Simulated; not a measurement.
Zr₂TiO₆ (C2)

Level of theory: DFT PBE, scalar-relativistic, plane waves, PAW.

Cutoff 420 eV; k points 8×8×6 on the computed 9-atom cell (Γ-centred); Gaussian smearing, width 0.02 eV; no spin polarisation.

The structure is relaxed at this level of theory with its symmetry kept, and needn't be the ground state of this composition.

```cif
data_structure
_symmetry_space_group_name_H-M 'P 1'
_symmetry_Int_Tables_number 1
_cell_length_a 7.6352
_cell_length_b 7.6352
_cell_length_c 4.9135
_cell_angle_alpha 92.646
_cell_angle_beta 92.646
_cell_angle_gamma 24.500
_cell_volume 118.65
loop_
_atom_site_label
_atom_site_type_symbol
_atom_site_fract_x
_atom_site_fract_y
_atom_site_fract_z
_atom_site_occupancy
Zr1 Zr 0.33902 0.35308 0.49318 1
Zr2 Zr 0.64692 0.66098 0.50682 1
Ti1 Ti 0.08778 0.91222 0.00000 1
O1 O 0.42192 0.45766 0.18693 1
O2 O 0.76878 0.78780 0.31026 1
O3 O 0.08368 0.10271 0.28547 1
O4 O 0.89729 0.91632 0.71453 1
O5 O 0.21220 0.23122 0.68974 1
O6 O 0.54234 0.57808 0.81307 1
```

Q: Formation energy from the elements' standard states (uncorrected)?

A: -3.198 eV/atom.

Q: Kohn–Sham band gap?

A: 3.24 eV, indirect from (0.250, 0.250, 0.005) to L2 (the valley at (-0.214, -0.214, 0.214) lies within 0.03 eV, so the order isn't resolved).

Q: Orbital (Löwdin) character of the top 1 eV of the valence band?

A: O 2p 93 %.

Q: Orbital (Löwdin) character of the lowest 1 eV of the conduction band?

A: Ti 3d 68 %, Zr 4d 17 %, O 2p 13 %.

Q: Electron masses at the edge by direction of the standard setting (m_e; one valley, along these axes only; no spin-orbit coupling)?

A: x: over 30; y: 2.2; z: 3.3.

Q: Hole masses at the edge by direction of the standard setting (m_e; one valley, along these axes only; no spin-orbit coupling)?

A: x: 2.7; y: 2.3; z: 1.5.

Q: Bader charge by site (e)?

A: Zr (2 in the cell) 2.58, Ti (1 in the cell) 2.24, O (2 in the cell) -1.19, O (2 in the cell) -1.26, O (2 in the cell) -1.26.

The cell was found from a structure generator's guess, not taken from experiment. Kohn–Sham gaps at this level usually fall short of measured ones. Löwdin shares on free-atom orbitals overweight diffuse shells in the empty bands.

Wall time of the runs with 9 atoms in the input, where recorded: PBE cell relaxation, 31 s; PBE single point, 1.8 min. They ran on 4 threads of Arm Neoverse V2. Launch command: `dft run input.yaml --threads 4 --pin off --max-ram 8192MiB --backend cpu --events-out ev --progress --plain --runs-dir out`. Each time covers all that its run computed. The hosts were shared, so the times are rough. The program was a development build.
